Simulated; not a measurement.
All numbers below come from an electronic-structure code, DFT PBE, scalar-relativistic, plane waves, PAW. All cells share a 420 eV cutoff and Γ-centred k meshes spaced at most about 0.3 Å⁻¹ (about 0.25 or finer for metals, 2π included). No spin polarisation.

These are static total energies at zero pressure.

Two forms of Zr₂Ti₃C₅ were relaxed alike.

1.

```xyz
10
Lattice="-1.5872 2.2582 7.9350 1.5872 -2.2582 7.9350 1.5872 2.2582 -7.9350" Properties=species:S:1:pos:R:3 pbc="T T T"
Zr    0.0000    0.0000    3.1295
Zr    0.0000    0.0000   12.7406
Ti    0.0000    0.0000    6.4151
Ti    0.0000    0.0000    0.0000
Ti    0.0000    0.0000    9.4550
C     0.0000    2.2582    6.4476
C     0.0000    2.2582    0.0000
C     1.5872    0.0000    1.4874
C     0.0000    2.2582    3.0823
C     1.5872    0.0000    4.8527
```

2.

```xyz
10
Lattice="-1.5978 1.5978 11.1976 1.5978 -1.5978 11.1976 1.5978 1.5978 -11.1976" Properties=species:S:1:pos:R:3 pbc="T T T"
Zr    0.0000    0.0000    4.3929
Zr    0.0000    0.0000   18.0023
Ti    0.0000    0.0000   13.3175
Ti    0.0000    0.0000    9.0777
Ti    0.0000    0.0000    0.0000
C     0.0000    0.0000   15.5769
C     0.0000    0.0000    6.8183
C     0.0000    0.0000   20.2825
C     0.0000    0.0000   11.1976
C     0.0000    0.0000    2.1127
```

**Question.** Which would you expect to be lower, and how large is the difference?

**Answer.** Cell 1 is lower, by 7 meV/atom. Cell 1 has Zr and Ti ordered on rock salt sites, space group Immm (No. 71), 11.4 Å³/atom and no gap on its mesh; cell 2 has Zr and Ti ordered on rock salt sites, space group I4/mmm (No. 139), 11.4 Å³/atom and no gap. Counting C atoms around Ti and Zr (those within 1.25 times the shortest such distance or 1.15 times the sum of covalent radii, 1.27 where that leaves under three), cell 1 and cell 2 both have Zr 6, Ti 6. Both come from invented guesses. Shaken at random and relaxed again, cell 2 came back. The lowest form computed isn't among them: it has Zr and Ti ordered on rock salt sites, space group R-3m (No. 166), 11.3 Å³/atom and lies 7 meV/atom below the best shown.

The k mesh leaves some 4 meV/atom of noise in the energy of each metallic cell. Cells without such a test can be saddle points. Some structure types and database cells were kept out of the candidates from the start, so a known form may be missing.
